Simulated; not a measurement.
Method: DFT PBE, scalar-relativistic, plane waves, PAW. All cells share a 420 eV cutoff and Γ-centred k meshes spaced about 0.3 Å⁻¹ or finer (0.25 for metals, 2π included). No spin polarisation.

Relaxed structures of Zr₃AlN₃, with energies over the first row. Coordination counts N atoms around Al and Zr (those within 1.25 times the shortest such distance or 1.15 times the sum of covalent radii; a slash parts the counts of unlike sites).

| # | form | sites | V (Å³/atom) | coordination | ΔE (meV/atom) |
| --- | --- | --- | --- | --- | --- |
| 1 | P4/mmm | Zr 2h, 1a; Al 1b; N 2g, 1c | 12.8 | Zr 5/6, Al 2 | 0 |
| 2 | P-6m2 | Zr 2h, 1b; Al 1a; N 1c, 2i | 13.1 | Zr 4/6, Al 3 | 70 |

A further structure, relaxed alike:

```
CELL_PARAMETERS angstrom
3.17455 0.00000 0.00000
-1.58727 2.74924 0.00000
0.00000 0.00000 10.46616
ATOMIC_POSITIONS crystal
Zr 0.33333 0.66667 0.75477
Zr 0.66667 0.33333 0.49674
Zr 0.33333 0.66667 0.23958
Al 0.00000 0.00000 0.99927
N 0.66667 0.33333 0.89380
N 0.00000 0.00000 0.63204
N 0.00000 0.00000 0.36380
```

Task: Where does it fall in the ranking, and at what energy?

Result: It is the highest, 96 meV/atom above row 1, with space group P3m1 (No. 156) and 13.0 Å³/atom. Counting N atoms around Al and Zr, this cell has Zr 3/6, Al 3 and row 1 has Zr 5/6, Al 2. Zr on its first site has 6 N at 2.24–2.34 Å, 3 Al at 3.15 Å and 9 Zr at 3.17–3.26 Å; around Zr on its second site lie 6 N at 2.30–2.32 Å and 12 Zr at 3.17–3.26 Å; Al has 3 N at 2.14 Å and 6 Zr at 3.11–3.15 Å; around N on its first site lie 3 Al at 2.14 Å and 3 Zr at 2.34 Å; 3 more sites not described.

The k mesh leaves some 4 meV/atom of noise in the energy of each metallic cell. Trial moments fell under 0.15 μB along the way in P4/mmm, P-6m2 and P3m1; another start might hold them. With atoms moved at random, row 1, row 2 and the further cell came back.

Wall time of the runs, where recorded: PBE single point (3 runs, 7 atoms), 14 to 20 s each on one thread; PBE cell relaxation (3 runs, 7 atoms), 77 s to 2.3 min each on one thread; PBE phonon run, 6.2 min on 3 threads. They ran on Arm Neoverse V2. Launch command of the longest: `dft run input.yaml --threads 3 --pin off --max-ram 7680MiB --backend cpu --events-out ev --progress --plain --runs-dir out`. Each time covers all that its run computed. The hosts were shared, and the program was a development build.
